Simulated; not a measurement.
SnI₂ in the fluorite structure, relaxed with r2SCAN: 6 runs in a plane-wave code, each a construction of maximally localised Wannier functions. The symmetry is Fm-3m (No. 225, cubic); conventional cell a = 7.829 Å, 39.99 Å³ an atom. Sn has 8 I at 3.39 Å; I has 4 Sn at 3.39 Å. Simulation only: spin-unpolarised, and no claim that this is the phase found in nature.

```
Sn I
1.0
     0.00000    3.91440    3.91440
     3.91440    0.00000    3.91440
     3.91440    3.91440    0.00000
Sn I
1 2
Direct
  0.00000 0.00000 0.00000
  0.25000 0.25000 0.25000
  0.75000 0.75000 0.75000
```

Windows count from the top of the filled bands; a dash means that no such window was set (without an outer window there is no disentanglement). Rows marked drawn have settings drawn at random (some not listed).

| functional | SCF mesh | trial orbitals | functions | mesh | window (eV) | frozen (eV) | settings | Ω total (Å²) | Ω invariant (Å²) | largest spread (Å²) | least projectability | interpolation miss of the model's filled bands (eV, to the nearest computed level) |
| --- | --- | --- | --- | --- | --- | --- | --- | --- | --- | --- | --- | --- |
| PBE | 4×4×4 | I s, I p | 8 | 4×4×4 | – | – | drawn | 20.18 | 18.34 | 2.52 | 0.57 | 0.057 |
| PBE | 4×4×4 | I s, I p | 8 | 6×6×6 | – | – | chosen | 21.68 | 20.05 | 2.71 | 0.57 | 0.015 |
| PBE | 4×4×4 | I p | 6 | 4×4×4 | – | – | chosen | 20.76 | 19.88 | 3.46 | 0.57 | 0.061 |
| r2SCAN | 4×4×4 | I s, I p | 8 | 4×4×4 | – | – | chosen | 19.85 | 18.01 | 2.48 | 0.55 | 0.046 |
| r2SCAN | 4×4×4 | I p | 6 | 4×4×4 | – | – | chosen | 20.40 | 19.57 | 3.40 | 0.55 | 0.049 |
| HSE06 | 4×4×4 | I s, I p | 8 | 4×4×4 | – | – | chosen | 19.64 | 17.83 | 2.46 | 0.54 | – |

No spin-orbit coupling is included; it can move band edges with weight on the heavy atoms by tenths of an eV.

Cost: 6 timed runs behind this (inputs of 3 atoms) needed 2.6 to 84 s of wall time each (median 4.3 s), on 4 threads of Arm Neoverse V1. Launch command: `dft run input.yaml --threads 4 --pin off --max-ram 3686MiB --backend cpu --events-out ev --progress --plain --runs-dir out`. The hosts were shared, so the times are rough. The program was a development build.
